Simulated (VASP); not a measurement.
# SiS2 (P-3m1) in VASP: a series of runs, part 2 of 2

VASP 6.6.1. The steps go on from the part before.

## Step 3: Single point, HSE06

The input, POSCAR:

```
SiS2
1.0
    3.2811377179      0.0000000000      0.0000000000
   -1.6405688589      2.8415486170      0.0000000000
    0.0000000000      0.0000000000      5.8925371355
Si S
1 2
Direct
    0.0000000000      0.0000000000      0.0000000000
    0.3333333333      0.6666666667      0.2228893843
    0.6666666667      0.3333333333      0.7771106157
```

The input, INCAR.step1:

```
SYSTEM = SiS2
PREC = Accurate
ENCUT = 520
EDIFF = 1E-5
ISMEAR = 0
SIGMA = 0.01
LREAL = .FALSE.
LASPH = .TRUE.
NELM = 100
ALGO = Normal
ISIF = 2
LWAVE = .TRUE.
LCHARG = .FALSE.
NBANDS = 15
GGA = PE
```

The input, INCAR.step2:

```
SYSTEM = SiS2
PREC = Accurate
ENCUT = 520
EDIFF = 1E-6
ISMEAR = 0
SIGMA = 0.01
LREAL = .FALSE.
LASPH = .TRUE.
NELM = 100
ALGO = Normal
ISIF = 2
LWAVE = .FALSE.
LCHARG = .FALSE.
GGA = PE
LHFCALC = .TRUE.
HFSCREEN = 0.2079
PRECFOCK = Normal
NBANDS = 15
ISTART = 1
```

The input, KPOINTS:

```
regular mesh
0
G
  6 6 2
  0 0 0
```

Potentials or basis: VASP PAW PBE potentials, release 64 (Si, S).

The run is started by

```sh
cat potpaw_PBE.64/Si/POTCAR potpaw_PBE.64/S/POTCAR > POTCAR
cp INCAR.step1 INCAR
mpirun -np 1 vasp_std > vasp.out
cp INCAR.step2 INCAR
mpirun -np 1 vasp_std > vasp.out
```

OUTCAR:

```text
SYSTEM = SiS2
   PREC = Accurate
   ENCUT = 520
   EDIFF = 1E-6
   ISMEAR = 0
   LREAL = .FALSE.
   LASPH = .TRUE.
   NELM = 100
   ISIF = 2
   GGA = PE
   LHFCALC = .TRUE.
   HFSCREEN = 0.2079
   PRECFOCK = Normal
   ISTART = 1

 ion  position               nearest neighbor table
   1  0.000  0.000  0.000-   2 2.31   3 2.31   2 2.31   3 2.31   3 2.31   2 2.31
   2  0.333  0.667  0.223-   1 2.31   1 2.31   1 2.31
   3  0.667  0.333  0.777-   1 2.31   1 2.31   1 2.31

  LATTYP: Found a hexagonal cell.
 ALAT       =     3.2811377179
 C/A-ratio  =     1.7958822951

  Lattice vectors:

 A1 = (   3.2811377179,   0.0000000000,   0.0000000000)
 A2 = (  -1.6405688589,   2.8415486170,   0.0000000000)
 A3 = (   0.0000000000,   0.0000000000,   5.8925371355)

Analysis of symmetry for initial positions (statically):
=====================================================================
 Subroutine PRICEL returns:
 Original cell was already a primitive cell.

 Routine SETGRP: Setting up the symmetry group for a
 hexagonal supercell.

 Subroutine GETGRP returns: Found 12 space group operations
 (whereof 12 operations were pure point group operations)
 out of a pool of 24 trial point group operations.

The static configuration has the point symmetry D_3d.

Analysis of symmetry for dynamics (positions and initial velocities):
=====================================================================
 Subroutine PRICEL returns:
 Original cell was already a primitive cell.

 Routine SETGRP: Setting up the symmetry group for a
 hexagonal supercell.

 Subroutine GETGRP returns: Found 12 space group operations
 (whereof 12 operations were pure point group operations)
 out of a pool of 24 trial point group operations.

The dynamic configuration has the point symmetry D_3d.

 Subroutine INISYM returns: Found 12 space group operations
 (whereof 12 operations are pure point group operations),
[... 123 lines left out ...]
   IVDW    =     0    specifies the selected vdW correction
   LEPSILON=     F    determine dielectric tensor
   LRPA    =     F    only Hartree local field effects (RPA)
 non-spin polarized calculation
 Gauss-broadening in eV      SIGMA  =   0.01
  energy-cutoff  :      520.00
  volume of cell :       54.94
 maximum number of plane-waves:      1506
  NGX = 20; NGY = 20; NGZ = 36

 number of electron      15.9999996 magnetization

 Free energy of the ion-electron system (eV)
  ---------------------------------------------------
  ext. energy  EPLUGINS =         0.00000000
  ---------------------------------------------------
  free energy    TOTEN  =       -18.50746269 eV

  energy without entropy =      -18.50746269  energy(sigma->0) =      -18.50746269

 E-fermi :   4.4477     XC(G=0):  -8.0819

 val. band max:        4.3829538469   @ k =   0.1667   0.0000   0.0000
 cond. band min:       6.6187315466   @ k =   0.5000   0.0000   0.0000
 fundamental gap:      2.2357776997
 Fermi energy:         4.4477270126

 k-point     1 :       0.0000    0.0000    0.0000
  band No.  band energies     occupation
      1     -12.5837      2.00000
      2      -9.5334      2.00000
      3      -2.2710      2.00000
      4       3.8536      2.00000
      5       3.8536      2.00000
      6       3.9211      2.00000
      7       3.9211      2.00000
      8       4.1157      2.00000
      9       9.3135      0.00000
     10       9.9887      0.00000
     11      10.8273      0.00000
     12      10.8273      0.00000
     13      12.7585      0.00000
     14      14.0390      0.00000
[... 221 lines left out ...]
      2      -8.7084      2.00000
      3      -4.5438      2.00000
      4      -1.1599      2.00000
      5      -1.1599      2.00000
      6      -0.5724      2.00000
      7       3.5114      2.00000
      8       3.5114      2.00000
      9       9.0993      0.00000
     10      11.3644      0.00000
     11      11.3644      0.00000
     12      12.8170      0.00000
     13      15.1669      0.00000
     14      15.3656      0.00000
     15      15.3656      0.00000

------------------------ aborting loop because EDIFF is reached ----------------------------------------

  FORCE on cell =-STRESS in cart. coord.  units (eV):
  Direction    XX          YY          ZZ          XY          YZ          ZX
  --------------------------------------------------------------------------------------
  -------------------------------------------------------------------------------------
  Total       -0.3898731     -0.3898731     -0.3099245     -0.0000000      0.0000000      0.0000000
  in kB      -11.3697768    -11.3697768     -9.0382547     -0.0000000      0.0000000      0.0000000
  external PRESSURE =     -10.5926028 kB  Pullay stress =       0.0000000 kB

 VOLUME and BASIS-vectors are now :
 -----------------------------------------------------------------------------
  energy-cutoff  :      520.00
  volume of cell :       54.94
      direct lattice vectors                 reciprocal lattice vectors
     3.281137718  0.000000000  0.000000000     0.304772334  0.175960389  0.000000000
    -1.640568859  2.841548617  0.000000000     0.000000000  0.351920778  0.000000000
     0.000000000  0.000000000  5.892537135     0.000000000  0.000000000  0.169706185

 POSITION                                       TOTAL-FORCE (eV/Angst)
 -----------------------------------------------------------------------------------
      0.00000      0.00000      0.00000        -0.000000     -0.000000     -0.000000
     -0.00000      1.89437      1.31338        -0.000000     -0.000000     -0.334645
      1.64057      0.94718      4.57915         0.000000      0.000000      0.334645
 -----------------------------------------------------------------------------------
    total drift:                               -0.000000      0.000000      0.000050

  FREE ENERGIE OF THE ION-ELECTRON SYSTEM (eV)
  ---------------------------------------------------
  free  energy   TOTEN  =       -18.5074626912 eV

  energy  without entropy=      -18.5074626912  energy(sigma->0) =      -18.50746269
```

OSZICAR.step1:

```text
N       E                     dE             d eps       ncg     rms          rms(c)
DAV:   1     0.584512916644E+02    0.58451E+02   -0.67084E+03   420   0.900E+02
DAV:   2    -0.116814991618E+02   -0.70133E+02   -0.62586E+02   570   0.158E+02
DAV:   3    -0.155004104749E+02   -0.38189E+01   -0.37918E+01   546   0.392E+01
DAV:   4    -0.155512866905E+02   -0.50876E-01   -0.50863E-01   539   0.530E+00
DAV:   5    -0.155523823061E+02   -0.10956E-02   -0.10955E-02   560   0.781E-01    0.119E+01
DAV:   6    -0.153103595466E+02    0.24202E+00   -0.29961E-01   504   0.300E+00    0.715E+00
DAV:   7    -0.152794250920E+02    0.30934E-01   -0.24526E-01   511   0.279E+00    0.153E+00
DAV:   8    -0.152752076769E+02    0.42174E-02   -0.25700E-02   532   0.102E+00    0.423E-01
DAV:   9    -0.152751678118E+02    0.39865E-04   -0.19669E-03   532   0.284E-01    0.151E-01
DAV:  10    -0.152751765696E+02   -0.87578E-05   -0.20573E-04   546   0.917E-02    0.645E-02
DAV:  11    -0.152751924280E+02   -0.15858E-04   -0.22065E-05   524   0.334E-02    0.408E-02
DAV:  12    -0.152751922222E+02    0.20574E-06   -0.13347E-06   350   0.809E-03
   1 F= -.15275192E+02 E0= -.15275192E+02  d E =-.159207E-24
```

Run time: 7.2 min. Hardware: 1 thread of AMD EPYC 9R45 (Zen 5), shared host; peak memory 0.24 GiB.

Results:

| Quantity | Value |
| --- | --- |
| Free energy | -18.5075 eV |
| Pressure | -1.1 GPa |
| Largest force | 0.335 eV/Å |
| Band gap on the k mesh | 2.24 eV, indirect (least direct gap 2.85 eV) |

Forces in eV/Å, atoms in the order of the input:
```
Si   0.000  0.000  0.000
S    0.000  0.000 -0.335
S    0.000  0.000  0.335
```

Caveat: the k mesh is coarse (spacing up to 0.53 Å⁻¹), so the values aren't converged, least of all with exact exchange; the PAW data sets were made with another functional, which shifts forces and pressure a little; this functional lacks dispersion, which binds the layers, so the pressure and a relaxed spacing across them are unreliable. A k mesh can miss the band edges.
